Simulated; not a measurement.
# Run, LuBrO

Input file of the program:

```yaml
crystal:
  lattice:
    - [3.641221, 0.0, 0.0]
    - [0.0, 3.641221, 0.0]
    - [0.0, 0.0, 8.671551]
  atoms:
    - { symbol: Lu, position: [0.75, 0.75, 0.38386] }
    - { symbol: Lu, position: [0.25, 0.25, 0.61614] }
    - { symbol: Br, position: [0.25, 0.25, 0.17918] }
    - { symbol: Br, position: [0.75, 0.75, 0.82082] }
    - { symbol: O, position: [0.75, 0.25, 0.5] }
    - { symbol: O, position: [0.25, 0.75, 0.5] }
  symmetry: { tolerance: 0.0003 }
kpoints:
  mp_grid: { grid: [7, 7, 3], shift: [0, 0, 0] }
  band_path:
    path:
      - [0.0, 0.0, 0.0]
      - [0.0, 0.5, 0.0]
      - [0.5, 0.5, 0.0]
      - [0.0, 0.0, 0.0]
      - [0.0, 0.0, 0.5]
      - [0.0, 0.5, 0.5]
      - [0.5, 0.5, 0.5]
      - [0.0, 0.0, 0.5]
      - [0.0, 0.5, 0.0]
      - [0.0, 0.5, 0.5]
      - [0.5, 0.5, 0.0]
    npoints: 6
magnetization:
  spin_polarized: false
scf:
  occupations: { method: fermi_dirac }
  lower_state_search: "off"
  max_iter: 200
hamiltonian:
  pseudopotentials: { kind: paw }
  xc: pbe
basis:
  ecutwfc: 420
  fft_grid_basis: typed
output:
  forces: true
  stress: true
  eigenvalues: true
  bader: true
  populations: true
  elf: true
  write_potential: true
  volumetric_format: npy
  dos:
    e_range: [-12, 8]
    de: 0.05
    projected: { site_lists: { Br: [Br], Lu: [Lu], O: [O] } }
checkpoint:
  read: saved_state
```

The saved state is an earlier solution for the same cell, perhaps on another mesh. 

Parts of the output:

```
SCF iter   1: F=—  Δρ=1.64e-3  dr2=2.27e-3
SCF iter   2: F=—  Δρ=8.67e-4  dr2=6.73e-4
SCF iter   3: F=—  Δρ=3.12e-4  dr2=1.06e-4
SCF iter   4: F=—  Δρ=1.14e-4  dr2=1.55e-5
SCF iter   5: F=—  Δρ=5.28e-5  dr2=2.32e-6
SCF iter   6: F=—  Δρ=2.20e-5  dr2=3.75e-7
SCF iter   7: F=-36177.2574 eV  Δρ=8.79e-6  dr2=7.30e-8
Free energy (F): -36177.2574 eV
Harris-Foulkes:  -36177.2574 eV  (|F-HF|=8.13e-9)
Internal energy: -36177.2574 eV  (E = F + TS)
E sigma→0 (E₀):  -36177.2574 eV
Fermi energy:    10.8650 eV
--- Per-component energies (eV) ---
  E_band       = -107.9965
  E_kinetic    = 1475.3610
  E_local      = -23828.5244  (includes V_loc(G=0)·N_el)
  E_nonlocal   = 1392.6488
  E_hartree    = 10584.7450
  E_xc         = -1121.0388
  E_vxc        = -923.0186  (∫ρ·V_xc dr)
  E_paw        = -19560.9871  (= ΣΔE_a)
  E_vpaw       = 606.0239  (= ΣTr[D̂ρ^β])
  E_aug_tail   = 0.0052  (compensation charges beyond the density's cutoff)
  E_ewald      = -5119.4671
  E_smearing   =  0.0000  (= −TS)
--- Stress (GPa, compression-positive) ---
       16.2294       0.0000       0.0000
        0.0000      16.2294       0.0000
        0.0000       0.0000      10.3049
  P = ⅓ Tr σ = 14.2545 GPa (142.545 kbar)
--- Löwdin populations: 6 sites ---
  site symbol       q [e]
     0     Lu     24.1863
     1     Lu     24.1863
     2     Br      7.1987
     3     Br      7.1987
     4      O      6.5385
     5      O      6.5385
  spilling = 0.0020 (of n_electrons = 76.0000)
--- Bader charges: 6 sites ---
  site symbol  charge [e]  shift [e]
     0     Lu      2.0599     0.0032
     1     Lu      2.0599     0.0032
     2     Br     -0.7230     0.0000
     3     Br     -0.7230     0.0000
     4      O     -1.3369     0.0032
     5      O     -1.3369     0.0032
```

Origin: a known structure type with other elements, at an estimated volume, so it need not be a known compound. Caveats: atoms or cell far from equilibrium.

Cost: the run behind this (6 atoms in its input) took 28 s of wall time on one thread (processor not recorded). The program was a development build.
